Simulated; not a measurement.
# La started on a Ga site and Ga started on a La site in perovskite LaGaO3, 40 atoms, charge 0, part 3 of 3

PAW. Earlier steps stand in the parts before.

**4. Single point with r²SCAN**

File in.yaml:

```yaml
crystal:
  lattice:
    - [7.729308, 0.000000, 0.000000]
    - [0.000000, 7.729308, 0.000000]
    - [0.000000, 0.000000, 7.729308]
  atoms:
    - { symbol: Ga, position: [0.969108, 0.971054, 0.983418] }
    - { symbol: Ga, position: [0.239452, 0.231084, 0.752308] }
    - { symbol: Ga, position: [0.256983, 0.771187, 0.237898] }
    - { symbol: Ga, position: [0.254857, 0.753413, 0.752915] }
    - { symbol: Ga, position: [0.756647, 0.247078, 0.246401] }
    - { symbol: Ga, position: [0.753362, 0.242024, 0.753581] }
    - { symbol: Ga, position: [0.749670, 0.768464, 0.251982] }
    - { symbol: Ga, position: [0.746655, 0.747153, 0.742426] }
    - { symbol: La, position: [0.004693, 0.965611, 0.514055] }
    - { symbol: La, position: [0.985311, 0.537397, 0.021959] }
    - { symbol: La, position: [0.001358, 0.477257, 0.539046] }
    - { symbol: La, position: [0.511746, 0.000893, 0.969193] }
    - { symbol: La, position: [0.507931, 0.035262, 0.486697] }
    - { symbol: La, position: [0.504269, 0.522561, 0.986800] }
    - { symbol: La, position: [0.496692, 0.519301, 0.471569] }
    - { symbol: La, position: [0.234276, 0.246087, 0.208585] }
    - { symbol: O, position: [0.169127, 0.107424, 0.965577] }
    - { symbol: O, position: [0.289867, 0.295616, 0.514374] }
    - { symbol: O, position: [0.308407, 0.772699, 0.992137] }
    - { symbol: O, position: [0.203995, 0.697357, 0.519175] }
    - { symbol: O, position: [0.812884, 0.163873, 0.996029] }
    - { symbol: O, position: [0.698529, 0.294822, 0.508411] }
    - { symbol: O, position: [0.723346, 0.781978, 0.993969] }
    - { symbol: O, position: [0.799963, 0.711770, 0.500146] }
    - { symbol: O, position: [0.973841, 0.327796, 0.285147] }
    - { symbol: O, position: [0.992748, 0.210961, 0.686282] }
    - { symbol: O, position: [0.001554, 0.801576, 0.176442] }
    - { symbol: O, position: [0.999948, 0.800879, 0.802298] }
    - { symbol: O, position: [0.524371, 0.232509, 0.194460] }
    - { symbol: O, position: [0.499201, 0.268161, 0.814001] }
    - { symbol: O, position: [0.507193, 0.789186, 0.287545] }
    - { symbol: O, position: [0.502963, 0.697602, 0.718686] }
    - { symbol: O, position: [0.241029, 0.987139, 0.330439] }
    - { symbol: O, position: [0.301382, 0.990230, 0.698323] }
    - { symbol: O, position: [0.272136, 0.534725, 0.222600] }
    - { symbol: O, position: [0.205439, 0.474266, 0.824166] }
    - { symbol: O, position: [0.776435, 0.008952, 0.313042] }
    - { symbol: O, position: [0.710888, 0.992221, 0.711807] }
    - { symbol: O, position: [0.719087, 0.518200, 0.207398] }
    - { symbol: O, position: [0.788178, 0.494224, 0.796974] }
  symmetry: { detect: false }
kpoints:
  mp_grid: { grid: [1, 1, 1], shift: [0.25, 0.25, 0.25] }
hamiltonian:
  xc: r2scan
scf:
  occupations: { method: fermi_dirac, width: 0.01 }
output:
  forces: true
  eigenvalues: true
  populations: true
  eigenstates: { kpoints: [[0.25, 0.25, 0.25]], e_range: [-6.0, 6.0], localisation: true }
  write_density: true
  write_potential: true
  elf: true
  volumetric_format: npy
```

Launch:

```
$ dft run in.yaml --threads 8 --pin off --max-ram 13300MiB --runs-dir r --events-out ev --progress --plain
```

The program printed:

```text
La: projections on atomic orbitals take those of the free atom [Kr 4d10] 4f0 5s2 5p6 5d1 6s2, of charge +0.00 (hamiltonian.pseudopotentials.projection_atoms); the dataset's partial waves leave at most 1.9e-5 of an orbital's norm unspanned inside its sphere
Pseudopotentials: kind: paw
Functional definition: r2SCAN
  parameter k0 = 0.174
  parameter k1 = 0.065
  parameter a1 = 4.9479
  exchange = r2scan_x(k0 = k0, k1 = k1, a1 = a1)
  correlation = r2scan_c
Crystal: 40 atoms, lattice volume = 461.766 Å³
Basis set: ecut = 500 eV, 11753 PW (Γ), exchange–correlation on 240×240×240 points (64 copies of the dense FFT grid, shifted against one another)
Bands: 208, of which v1, the nominal top of the filled ones, is band 168 counted from 1 (167 counted from 0)
Symmetry: 1 space group operations
k-points: 1
Non-local potential: Ga, projectors of the file, l = 0: 2, l = 1: 2, l = 2: 3, l = 3: 1
Non-local potential: La, projectors of the file, l = 0: 3, l = 1: 2, l = 2: 2, l = 3: 3
Non-local potential: O, projectors of the file, l = 0: 2, l = 1: 2, l = 2: 1
PAW form: soft (Blöchl's): semilocal exchange-correlation on the pseudo side does not see the compensation charge
PAW frozen core: Ga, regenerated for the run's functional (the file was generated under x = pbe(κ = 0.804, μ = 0.2195149727645171), c = pbe(β = 0.06672455060314922))
PAW frozen core: La, regenerated for the run's functional (the file was generated under x = pbe(κ = 0.804, μ = 0.2195149727645171), c = pbe(β = 0.06672455060314922))
PAW frozen core: O, regenerated for the run's functional (the file was generated under x = pbe(κ = 0.804, μ = 0.2195149727645171), c = pbe(β = 0.06672455060314922))
PAW one-centre angular grid: Ga, 590 points (default); XC on 160 Gauss nodes
PAW one-centre angular grid: La, 974 points (default); XC on 160 Gauss nodes
PAW one-centre angular grid: O, 302 points (default); XC on 160 Gauss nodes
Initial density: superposition of atomic densities (neutral atoms: chi_scale 0, normalization atom), corrected by the library's trained network
Initial wavefunctions: pseudopotential atomic-orbital guess
Functional: x = r2scan, c = r2scan; τ floored in thin density (d = 2e-4 eV/Å³)
SCF iter   1: F=—  HF=-94133.916313 eV  |F-HF|=—  |Δ(HF+E_count)|=         —  Δρ=1.48e-2  dr2=1.03e0  dr2_τ=1.89e0  ethr=1.77e-3  ⟨swp⟩=6.0  Hψ=800  notcnv=0  defer=27
preconditioner: auto → Resta (q_TF=auto, 2.587 Å⁻¹)  ε∞=4.7  [insulator: Δε(μ)=4.570 eV  Ē_g=16.359 eV  σ=0.010 eV  W_gap=1.00  n_scr=146 (ndim 8)  ℏωp=31.7 eV  f_vac=0.001  D(μ)=0.00/eV (n_scr^D=0)  ε∞_Penn≈4.7]
SCF iter   2: F=—  HF=-94135.085692 eV  |F-HF|=—  |Δ(HF+E_count)|=    1.17e0  Δρ=6.77e-3  dr2=1.54e-1  dr2_τ=1.65e-2  ethr=3.05e-4  ⟨swp⟩=3.0  Hψ=416  notcnv=0  defer=36
SCF iter   3: F=—  HF=-94135.066682 eV  |F-HF|=—  |Δ(HF+E_count)|=   1.90e-2  Δρ=2.85e-3  dr2=1.52e-2  dr2_τ=1.40e-3  ethr=4.58e-5  ⟨swp⟩=5.0  Hψ=321  notcnv=0  defer=36
SCF iter   4: F=—  HF=-94135.065985 eV  |F-HF|=—  |Δ(HF+E_count)|=   6.97e-4  Δρ=6.22e-4  dr2=1.87e-3  dr2_τ=2.60e-4  ethr=4.53e-6  ⟨swp⟩=5.0  Hψ=318  notcnv=0  defer=36
SCF iter   5: F=—  HF=-94135.065376 eV  |F-HF|=—  |Δ(HF+E_count)|=   6.08e-4  Δρ=2.40e-4  dr2=1.71e-4  dr2_τ=1.91e-5  ethr=5.58e-7  ⟨swp⟩=2.0  Hψ=337  notcnv=0  defer=36
SCF iter   6: F=—  HF=-94135.065460 eV  |F-HF|=—  |Δ(HF+E_count)|=   8.31e-5  Δρ=5.54e-5  dr2=1.10e-5  dr2_τ=1.36e-6  ethr=5.08e-8  ⟨swp⟩=2.0  Hψ=344  notcnv=0  defer=36
SCF iter   7: F=—  HF=-94135.065178 eV  |F-HF|=—  |Δ(HF+E_count)|=   2.82e-4  Δρ=3.27e-5  dr2=3.88e-6  dr2_τ=5.89e-7  ethr=3.29e-9  ⟨swp⟩=2.0  Hψ=368  notcnv=0  defer=36
SCF iter   8: F=—  HF=-94135.065177 eV  |F-HF|=—  |Δ(HF+E_count)|=   6.88e-7  Δρ=5.27e-6  dr2=1.32e-7  dr2_τ=7.89e-9  ethr=1.16e-9  ⟨swp⟩=2.0  Hψ=332  notcnv=0  defer=36
SCF iter   9: F=-94135.065177 eV  HF=-94135.065177 eV  |F-HF|=2.53e-8  |Δ(HF+E_count)|=   5.47e-8  Δρ=3.07e-6  dr2=3.22e-8  dr2_τ=4.62e-9  ethr=2.98e-11  ⟨swp⟩=20.0  Hψ=1877  notcnv=0
SCF 1 converged in 9 iterations: F = -94135.065177 eV  dr2 = 3.22e-8
NSCF: frozen V_eff on 1 k-points
SCF converged after 9 iterations
Free energy (F): -94135.065177 eV
Harris-Foulkes:  -94135.065177 eV  (|F-HF|=2.53e-8)
Internal energy: -94135.065177 eV  (E = F + TS)
E sigma→0 (E₀):  -94135.065177 eV
Fermi energy:    13.693568 eV
--- Per-component energies (eV) ---
  E_band       = 397.742647
  E_kinetic    = 6786.009941
  E_local      = -23969.214197  (includes V_loc(G=0)·N_el)
  E_nonlocal   = 5395.940355
  E_hartree    = 10608.947811
  E_xc         = -3345.449630
  E_vxc        = -4330.624683  (∫ρ·V_xc dr)
  E_paw        = -63470.510167  (= ΣΔE_a)
  E_vpaw       = -4952.229704  (= ΣTr[D̂ρ^β])
  E_aug_tail   = 0.024303  (compensation charges beyond the density's cutoff)
  E_vtau       = 249.948113  (kinetic-family band-sum trace: ∫τ·v_τ [+ j·A + Jᵃ·Aᵃ] dr)
  E_ewald      = -26135.370551
  E_core_change = -5.443042  (= ΣΔE_core)
  E_smearing   = -0.000000  (= −TS)
  E_closure    = -0.000000  (closes the sum)
  Σ components = -94135.065177   (vs F -94135.065177, Δ=0.00e0)
--- Forces (eV/Å), atoms counted from 1 ---
  atom   1  Ga     0.07698863     0.02752075    -0.00342157
  atom   2  Ga    -0.00338311    -0.02516708    -0.03658585
  atom   3  Ga     0.03849715     0.00163279    -0.01131181
  atom   4  Ga     0.05091994     0.06364124    -0.02571176
  atom   5  Ga    -0.00147176    -0.00882620     0.03512651
  atom   6  Ga     0.01811756    -0.00491306    -0.04107640
  atom   7  Ga    -0.04839830     0.02312679     0.01128051
  atom   8  Ga    -0.03838918     0.02149286     0.00353880
  atom   9  La     0.01086021     0.08952184    -0.06383983
  atom  10  La     0.05051301    -0.13532535     0.03273470
  atom  11  La     0.01975106     0.06557678    -0.09225615
  atom  12  La    -0.05810548     0.00822453     0.13829631
  atom  13  La    -0.03448470    -0.05535470    -0.00984375
  atom  14  La    -0.01016844    -0.07270784     0.05644504
  atom  15  La    -0.00195542    -0.04006063     0.04168163
  atom  16  La    -0.06929349    -0.02632706    -0.10569932
  atom  17  O     -0.17738966    -0.07688179    -0.19047632
  atom  18  O     -0.06368304    -0.06804660     0.27119821
  atom  19  O     -0.18754357     0.01084808    -0.01871424
  atom  20  O      0.10280393     0.13009339     0.11386494
  atom  21  O      0.09978885    -0.00352905    -0.01751317
  atom  22  O      0.13791222    -0.07414993     0.04172348
  atom  23  O      0.10641866     0.02597298    -0.00689220
  atom  24  O     -0.14626573     0.08727509     0.01728953
  atom  25  O     -0.29495060    -0.14983740    -0.04177105
  atom  26  O     -0.00884144     0.02854436     0.21725113
  atom  27  O      0.02124937     0.08259901     0.01936263
  atom  28  O     -0.00086299     0.07316514     0.07193570
  atom  29  O      0.31069457     0.02484505     0.05714887
  atom  30  O      0.01042404    -0.04078891    -0.13786120
  atom  31  O      0.03309777    -0.04762547    -0.13551237
  atom  32  O      0.04371346     0.15326184     0.04168450
  atom  33  O      0.01430889    -0.27884315    -0.14568548
  atom  34  O     -0.12514970    -0.04599316     0.11216012
  atom  35  O     -0.04761447     0.30444134     0.02507624
  atom  36  O      0.07703610    -0.08432979    -0.10269412
  atom  37  O     -0.03272035     0.02373594    -0.21599674
  atom  38  O      0.13471549    -0.02804336     0.09229616
  atom  39  O      0.08902738     0.05179913     0.10824369
  atom  40  O     -0.09618101    -0.03057183    -0.10540493
  max |Σ_I F_I| component: 7.05e-5 eV/Å
--- Band table (eV) ---
  k-point 0: bands = ["-19.6647", "-19.4151", "-19.3052", "-19.2447", "-19.2269", "-19.0514", "-18.8703", "-18.4682", "-8.2501", "-8.1158", "-7.9875", "-7.8832", "-7.8244", "-7.7483", "-7.4962", "-7.3815", "-7.3065", "-7.2198", "-7.1258", "-7.0794", "-6.9734", "-6.8837", "-6.8299", "-6.7586", "-6.7308", "-6.6536", "-6.5851", "-6.5006", "-6.4528", "-6.3165", "-6.2647", "-6.2203", "-3.1682", "-3.0075", "-2.8653", "-2.8273", "-2.7559", "-2.7283", "-2.6724", "-2.6525", "-2.5459", "-2.5118", "-2.4462", "-2.4321", "-2.4175", "-2.3971", "-2.3453", "-2.3018", "-2.2787", "-2.2606", "-2.2289", "-2.1990", "-2.1786", "-2.1374", "-2.0554", "-2.0477", "-2.0191", "-1.9700", "-1.9629", "-1.9295", "-1.9137", "-1.8813", "-1.8383", "-1.8309", "-1.8009", "-1.7930", "-1.7612", "-1.7535", "-1.7440", "-1.7208", "-1.7107", "-1.6834", "-1.6737", "-1.6668", "-1.6452", "-1.6160", "-1.5841", "-1.5498", "-1.5309", "-1.5177", "-1.5039", "-1.4926", "-1.4744", "-1.4398", "-1.4063", "-1.3538", "-1.3258", "-1.2982", "-1.2409", "-1.1835", "-1.0338", "-0.9860", "-0.8895", "-0.7371", "-0.4786", "-0.4368", "4.0694", "4.8677", "5.0655", "5.1517", "5.5344", "5.7641", "5.8262", "6.3082", "6.8661", "7.0691", "7.1829", "7.3292", "7.4044", "7.4502", "7.5613", "7.6369", "7.7339", "7.8107", "7.9373", "8.0134", "8.0888", "8.2457", "8.3582", "8.4225", "8.4601", "8.5494", "8.6233", "8.6615", "8.7312", "8.8981", "8.9784", "8.9896", "9.1051", "9.1912", "9.2477", "9.2722", "9.3359", "9.3735", "9.4303", "9.5314", "9.5505", "9.6119", "9.6318", "9.7226", "9.7837", "9.8181", "9.9390", "9.9765", "10.0045", "10.0735", "10.1057", "10.1494", "10.1677", "10.2665", "10.3167", "10.3558", "10.4234", "10.4494", "10.5191", "10.5668", "10.6078", "10.6606", "10.6839", "10.7474", "10.7934", "10.8428", "10.9149", "10.9824", "11.0101", "11.0886", "11.2540", "11.4505", "15.9366", "16.2794", "16.4711", "16.6521", "16.7303", "16.7821", "16.8001", "16.8550", "16.8740", "16.9035", "16.9416", "16.9718", "16.9905", "17.0263", "17.0424", "17.0726", "17.1013", "17.1191", "17.1248", "17.1372", "17.1538", "17.1753", "17.1948", "17.2174", "17.2265", "17.2396", "17.2487", "17.2663", "17.2785", "17.3119", "17.3204", "17.3263", "17.3493", "17.3711", "17.3828", "17.3979", "17.4254", "17.4502", "17.4925", "17.5092"]
--- Löwdin populations: 40 sites ---
  site symbol       q [e]
     0     Ga     11.9370
     1     Ga     12.0347
     2     Ga     12.0271
     3     Ga     12.0235
     4     Ga     12.0332
     5     Ga     12.0230
     6     Ga     12.0320
     7     Ga     12.0312
     8     La      9.9082
     9     La      9.9116
    10     La      9.9557
    11     La      9.9230
    12     La      9.9488
    13     La      9.9403
    14     La      9.8970
    15     La     10.2756
    16      O      6.6217
    17      O      6.6097
    18      O      6.6333
    19      O      6.6341
    20      O      6.6830
    21      O      6.6410
    22      O      6.6446
    23      O      6.6486
    24      O      6.5512
    25      O      6.6132
    26      O      6.6349
    27      O      6.6560
    28      O      6.5969
    29      O      6.6288
    30      O      6.6694
    31      O      6.6378
    32      O      6.5426
    33      O      6.6300
    34      O      6.5989
    35      O      6.6484
    36      O      6.6531
    37      O      6.6434
    38      O      6.6370
    39      O      6.6292
  spilling = 0.003009 (of n_electrons = 336.000000)
```

Run time: 6.1 s. Hardware: 8 threads of AMD EPYC 9R45, shared host; peak memory 1.8 GiB.

At the single k point (¼, ¼, ¼) the filled levels end at 11.451 eV and the empty ones begin at 15.937 eV, a spacing of 4.49 eV.

Frontier states and how far they spread:

| level (eV) | spin | filling | atoms sharing it | main element | its share | largest atom |
| --- | --- | --- | --- | --- | --- | --- |
| -0.47 | both | 2.00 | 18.4 | O | 0.90 | O22 (0.12) |
| -0.44 | both | 2.00 | 17.9 | O | 0.90 | O39 (0.16) |
| -0.36 | both | 2.00 | 19.1 | O | 0.91 | O20 (0.11) |
| -0.20 | both | 2.00 | 16.1 | O | 0.89 | O39 (0.15) |
| 0.00 | both | 2.00 | 7.0 | O | 0.89 | O17 (0.27) |
| 4.49 | both | 0.00 | 22.8 | O | 0.45 | Ga1 (0.13) |
| 4.83 | both | 0.00 | 5.4 | La | 0.67 | La10 (0.40) |
| 5.02 | both | 0.00 | 8.3 | La | 0.67 | La14 (0.28) |

On these atoms r²SCAN leaves forces up to 0.33 eV/Å (on O25), as they were relaxed at another level of theory (and may have been on other k points).

Density in a lattice plane of the grid's cell (edges 7.73 and 7.73 Å, at 0.231 of the third edge), which holds Ga and La and O.

Ten even steps from ' ' (0.05 e/Å³) to '@' (45.92 e/Å³):
```
                                                
                                                
                                                
          ..::          ..          ::..        
          ++@@::                  --@@==        
..        ....                      ..        ..
..                                              
                                                
                                                
                                                
                                                
                                                
                                                
                                    ..          
                                  ::%%==        
                        ....        ::..        
                                                
                                                
                                                
                                                
```
Columns run along the first of these edges and rows up along the second, over one cell in 24 and 20 even steps from the bottom left corner. Atoms in the plane (fractional): Ga at (0.24, 0.75), Ga at (0.76, 0.25), Ga at (0.75, 0.75), La at (0.23, 0.21), O at (0.52, 0.19).

ELF in the same plane.

Values, 12 rows by 12 columns:
```
0.02 0.27 0.50 0.24 0.08 0.51 0.72 0.42 0.09 0.55 0.73 0.36
0.31 0.10 0.15 0.11 0.15 0.77 0.65 0.76 0.16 0.11 0.15 0.13
0.81 0.60 0.09 0.11 0.13 0.66 0.83 0.64 0.13 0.09 0.11 0.72
0.50 0.73 0.15 0.13 0.15 0.10 0.30 0.10 0.15 0.13 0.16 0.78
0.78 0.36 0.19 0.71 0.72 0.20 0.03 0.24 0.72 0.66 0.11 0.51
0.07 0.04 0.51 0.83 0.82 0.32 0.05 0.41 0.81 0.82 0.34 0.03
0.26 0.06 0.13 0.47 0.55 0.12 0.04 0.15 0.62 0.54 0.11 0.13
0.76 0.18 0.57 0.71 0.32 0.09 0.44 0.23 0.13 0.13 0.15 0.56
0.75 0.26 0.74 0.26 0.79 0.39 0.81 0.79 0.17 0.07 0.11 0.57
0.26 0.33 0.75 0.27 0.77 0.45 0.62 0.78 0.24 0.12 0.14 0.15
0.03 0.08 0.42 0.63 0.44 0.22 0.71 0.56 0.08 0.48 0.68 0.28
0.04 0.41 0.52 0.17 0.03 0.04 0.05 0.03 0.16 0.76 0.82 0.68
```
Columns run along the first of these edges and rows up along the second, over one cell in 12 and 12 even steps from the bottom left corner. Atoms in the plane (fractional): Ga at (0.24, 0.75), Ga at (0.76, 0.25), Ga at (0.75, 0.75), La at (0.23, 0.21), O at (0.52, 0.19).

Both are smooth fields of the valence electrons: close to the nuclei they are not physical.

Outside the cores ELF peaks at 0.85 beside O, off the lines to its neighbours, 0.6 Å from O; 0.85 in the shell around O, 0.6 Å from O.

**5. What came out**

The summary covers parts 1 to 3.

```
             level                   time  top filled to lowest empty (eV)
PBEsol, relaxation   43 s (8 CPU threads)                             3.83
             HSE06   41 s (8 CPU threads)                             5.69
            r²SCAN  6.1 s (8 CPU threads)                             4.49
```

| quantity | value |
| --- | --- |
| relaxation | 27 recorded steps, 13.29 eV gained |
| largest shift | 1.30 Å (O17) |

**What this shows.** Relaxation gains 13.29 eV, with shifts up to 1.30 Å (O17). At the same k points, PBEsol gives a spacing 1.86 eV smaller and r²SCAN gives a spacing 1.20 eV smaller than the 5.69 eV of HSE06. In a defect cell this spacing can involve defect levels, so it need not be the gap. The HSE06 single point took about 6.7 times as long as the r²SCAN one on the same kind of device.
